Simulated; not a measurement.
The elements of this relaxed trial crystal are hidden behind letters.

```
lattice vectors (Å)
   3.0229    0.0000    0.0000
  -1.5114    2.6179    0.0000
   0.0000    0.0000   11.9283
fractional positions
X 0.3333 0.6667 0.2066
Z 0.3333 0.6667 0.6549
Z 0.0000 0.0000 0.4135
Z 0.0000 0.0000 0.9972
Z 0.6667 0.3333 0.8329
Q 0.0000 0.0000 0.5755
Q 0.3333 0.6667 0.3391
Q 0.0000 0.0000 0.1622
```

Method: DFT PBE, scalar-relativistic, plane waves, PAW. Settings of the last relaxation (8-atom cell): 420 eV, 12×12×4 k points, Gaussian smearing of 0.10 eV, no spin polarisation.

| Property | Result |
| --- | --- |
| Space group | P3m1 (No. 156) |
| Conventional cell | a = 3.023 Å, c = 11.928 Å |
| Volume per atom | 11.80 Å³ |
| Density | 5.60 g/cm³ |
| Formation energy | −1.22 eV/atom |
| Gap on the 12×12×4 mesh of the 8-atom cell | 0 eV (a metal) |

Energies are uncorrected and count from the elements' standard states at the same level.

Q: X is an s-block element of period 2, Z is a d-block element of period 4 and Q is a p-block element of period 2. Which elements are they?

A: X = Be, Z = Zn, Q = O, so the formula is BeZn4O3. Density times volume gives a mean mass of 5.60 × 11.80/1.6605 = 39.8 u per atom, and this set has 39.8 u. Be has 1 O at 1.58 Å and 3 O at 1.82 Å; around Zn on its first site lie 3 O at 1.99 Å and 3 Zn at 2.75 Å; around O on its first site lie 4 Zn at 1.93–1.99 Å; 5 more sites not described. Other sets within the hints have nearly the same mass, so mass alone doesn't settle it; this one was computed.

Symmetry constrained the relaxation, so the result can be a saddle point.

Wall times with 8 atoms in the input, where recorded: PBE single point (2 runs), 33 to 34 s each; PBE cell relaxation (2 runs), 54 s to 4 min each. They ran on one thread of AMD EPYC 7R43 (Zen 3). Launch command: `dft run input.yaml --threads 1 --pin off --max-ram 2560MiB --backend cpu --events-out ev --progress --plain --runs-dir out`. The times give a sense of scale, and aren't a controlled comparison. The hosts were shared, and the program was a development build.
